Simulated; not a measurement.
F started in the widest void in cubic perovskite BaZrO3, 41 atoms, charge 0

Theory: DFT, PBEsol, PAW, plane waves.

Command:

```sh
dft run in.yaml --threads 8 --pin off --max-ram 118750MiB --runs-dir r --events-out ev --progress --plain --backend cuda --devices 0, --max-vram 170GiB
```

The input less its lattice and atoms (starting moments on atoms near the defect: 1 μB in all):

```yaml
crystal:
  symmetry: { detect: false }
kpoints:
  mp_grid: { grid: [1, 1, 1], shift: [0.25, 0.25, 0.25] }
hamiltonian:
  xc: pbesol
magnetization:
  spin_polarized: true
scf:
  occupations: { method: fermi_dirac, width: 0.01 }
relax:
  f_tol: 0.03
  max_steps: 80
  escape_saddle: false
  adjacent_minimum: "off"
output:
  forces: true
  eigenvalues: true
  populations: true
```

Start:

```
Ba Zr O F
1.0
     8.36196    0.00000    0.00000
     0.00000    8.36196    0.00000
     0.00000    0.00000    8.36196
Ba Zr O F
8 8 24 1
Direct
  0.00029 0.99746 0.99896
  0.99936 0.99967 0.50069
  0.00719 0.49480 0.99836
  0.99923 0.49985 0.50381
  0.49857 0.99841 0.00182
  0.50195 0.99698 0.50229
  0.49605 0.50104 0.00042
  0.50324 0.49736 0.49711
  0.24974 0.25243 0.25083
  0.25321 0.25220 0.74791
  0.25174 0.74959 0.25350
  0.25442 0.74956 0.75021
  0.74951 0.24831 0.24979
  0.75376 0.24824 0.75081
  0.75301 0.75484 0.25067
  0.75226 0.74897 0.75142
  0.25130 0.24916 0.99997
  0.25010 0.25367 0.50088
  0.24885 0.75246 0.99583
  0.24886 0.74872 0.50124
  0.74956 0.24653 0.99613
  0.74868 0.24853 0.49858
  0.75146 0.75241 0.00076
  0.75394 0.74943 0.49776
  0.00382 0.25549 0.24830
  0.99942 0.25153 0.75306
  0.99724 0.74774 0.25097
  0.00143 0.75472 0.74915
  0.50028 0.25273 0.25024
  0.50244 0.24828 0.75092
  0.50550 0.75272 0.24736
  0.50087 0.75017 0.75091
  0.25119 0.99992 0.25050
  0.24477 0.99871 0.74933
  0.24992 0.50034 0.25160
  0.25051 0.50188 0.75265
  0.74555 0.00273 0.24857
  0.74833 0.00234 0.74384
  0.74996 0.49901 0.25053
  0.75484 0.50461 0.74855
  0.24965 0.50081 0.50270
```

Steps:

```tsv
step	energy less the first (eV)	largest force component (eV/Å)
start	0.000	4.598
1	-1.940	1.469
2	-2.833	0.698
3	-3.034	0.312
4	-3.112	0.232
5	-3.144	0.225
6	-3.196	0.323
7	-3.303	0.503
8	-3.439	0.435
9	-3.552	0.349
10	-3.576	0.281
11	-3.585	0.038
12	-3.585	0.038
13	-3.586	0.021
```

A structure on the way, about -2.83 eV from the start:

```xyz
41
Lattice="8.3620 0.0000 0.0000 0.0000 8.3620 0.0000 0.0000 0.0000 8.3620" Properties=species:S:1:pos:R:3 pbc="T T T"
Ba    0.0452    8.3590    8.3571
Ba    0.0202    0.0049    4.1934
Ba    0.0191    4.1774    0.0070
Ba    8.1192    4.1835    4.1867
Ba    4.1564    0.0010    0.0068
Ba    4.1836    8.3616    4.1878
Ba    4.1780    4.1834    0.0053
Ba    4.4390    4.1780    4.1708
Zr    2.0928    2.0986    2.0809
Zr    2.1084    2.0957    6.2779
Zr    2.1007    6.2723    2.0891
Zr    2.1036    6.2703    6.2869
Zr    6.2732    2.0864    2.0841
Zr    6.2860    2.0711    6.2885
Zr    6.2872    6.2875    2.0826
Zr    6.2852    6.2700    6.2874
O     2.1001    1.9318    8.3606
O     2.1003    1.8592    4.1809
O     2.0901    6.4352    8.3602
O     2.0873    6.5164    4.1783
O     6.2721    2.0587    8.3549
O     6.2761    2.1009    4.1758
O     6.2756    6.3069    8.3583
O     6.2788    6.2605    4.1737
O     0.0152    2.1175    2.0959
O     0.0046    2.1026    6.2644
O     0.0068    6.2562    2.0922
O     0.0026    6.2806    6.2575
O     4.1874    2.1079    2.0974
O     4.1825    2.1171    6.2598
O     4.1878    6.2660    2.0922
O     4.1821    6.2548    6.2539
O     2.0995    8.3592    2.0658
O     2.0925    0.0036    6.2945
O     2.1049    4.1831    1.7656
O     2.0765    4.1847    6.6194
O     6.2758    0.0076    2.1027
O     6.2643    0.0056    6.2319
O     6.2734    4.1787    2.0630
O     6.2828    4.1904    6.2849
F     2.0942    4.1925    4.1974
```

End:

```xyz
41
Lattice="8.3620 0.0000 0.0000 0.0000 8.3620 0.0000 0.0000 0.0000 8.3620" Properties=species:S:1:pos:R:3 pbc="T T T"
Ba    0.0608    8.3321    8.3302
Ba    8.3426    0.0127    4.1718
Ba    8.3474    4.1748    0.0077
Ba    8.1561    4.1013    4.1037
Ba    4.1352    8.3277    8.3254
Ba    4.2102    0.0173    4.1613
Ba    4.2065    4.1653    0.0135
Ba    4.3957    4.0993    4.1012
Zr    2.0963    2.1057    2.1020
Zr    2.0968    2.0753    6.2690
Zr    2.0968    6.2705    2.0730
Zr    2.0976    6.2215    6.2167
Zr    6.2792    2.0390    2.0361
Zr    6.2782    2.0529    6.2663
Zr    6.2782    6.2669    2.0513
Zr    6.2771    6.2444    6.2423
O     2.0988    1.9488    0.0187
O     2.0965    1.9875    4.1811
O     2.0999    6.3881    8.3424
O     2.0971    6.9006    4.0939
O     6.2761    2.0692    8.3353
O     6.2808    2.0710    4.1546
O     6.2740    6.2326    8.3254
O     6.2812    6.2236    4.1453
O     8.3616    2.0851    2.0872
O     0.0060    2.0754    6.2435
O     0.0064    6.2488    2.0722
O     0.0177    6.2096    6.2083
O     4.1973    2.0945    2.0897
O     4.1874    2.0791    6.2378
O     4.1867    6.2361    2.0816
O     4.1757    6.2118    6.2054
O     2.1027    0.0216    1.9479
O     2.0971    8.3451    6.3856
O     2.0926    4.1831    1.9747
O     2.0991    4.0984    6.8845
O     6.2719    8.3371    2.0652
O     6.2771    8.3274    6.2341
O     6.2834    4.1561    2.0733
O     6.2789    4.1470    6.2186
F     2.0961    4.7179    4.6959
```

Self-consistency was reached.

Time: 13 s of wall time on one NVIDIA GB200 with 8 processor threads, on a host shared with other runs; peak host memory 1.8 GiB.

Q: How much energy did the relaxation gain, and which atom moved most?

A: 3.59 eV in 13 steps, from a start with small random displacements (neighbours that lie too close to an added atom are first pushed off) (the gain also holds any tilting of the ideal host); atom 41 (F) moved 0.72 Å, the median atom 0.07 Å (drift of the whole cell removed).

The moment started at 1 μB and ended at 1.0 μB; no other spin state is shown. The one k point has no symmetry partners, which can distort the end along one axis.
